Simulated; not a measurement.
The calculation used DFT PBE, scalar-relativistic, plane waves, PAW. Settings: cutoff 420 eV, Γ-centred meshes spaced at most about 0.3 Å⁻¹, and about 0.25 Å⁻¹ or finer for metals (2π included), Gaussian smearing. Spin is collinear in cells that carry moments; the others ran without spin or lost their moments.

These are static total energies at zero pressure.

**Question.** Order these relaxed structures of V2MoSe6 by energy, lowest first, with the energy over the lowest of them.
A.
(no moments)
```
CELL_PARAMETERS angstrom
5.74824 0.00000 0.00000
-2.87412 4.97813 0.00000
0.00000 0.00000 7.31764
ATOMIC_POSITIONS crystal
V 0.33333 0.66667 0.00000
V 0.66667 0.33333 0.00000
Mo 0.00000 0.00000 0.00000
Se 0.34157 0.00000 0.22153
Se 0.00000 0.34157 0.22153
Se 0.65843 0.65843 0.22153
Se 0.65843 0.00000 0.77847
Se 0.34157 0.34157 0.77847
Se 0.00000 0.65843 0.77847
```

B.
(parallel moments up to 0.9 μB)
```
CELL_PARAMETERS angstrom
3.33273 0.00000 0.00000
-1.66636 2.88623 0.00000
0.00000 0.00000 25.97841
ATOMIC_POSITIONS crystal
V 0.33333 0.66667 0.71723
V 0.33333 0.66667 0.28277
Mo 0.66667 0.33333 0.00000
Se 0.33333 0.66667 0.06408
Se 0.66667 0.33333 0.77880
Se 0.66667 0.33333 0.34439
Se 0.33333 0.66667 0.93592
Se 0.66667 0.33333 0.65561
Se 0.66667 0.33333 0.22120
```

**Answer.** B (0 meV/atom), A (86 meV/atom). Forms: B P-6m2; A P-31m. Counting Se atoms around Mo and V (those within 1.25 times the shortest such distance or 1.15 times the sum of covalent radii, 1.27 where that leaves under three): B has V 6, Mo 6; A has V 6, Mo 6. Both come from invented guesses.

Weakly bound directions are ill-defined at this level, which has no dispersion term (P-6m2, P-31m), and this can change margins and order among such cells. No Hubbard U is applied to the 3d shell of V. Another magnetic order may lie lower. Cells relaxed within their symmetry can be saddle points. Some types were kept out of the candidates beforehand, so the set may lack a known form.
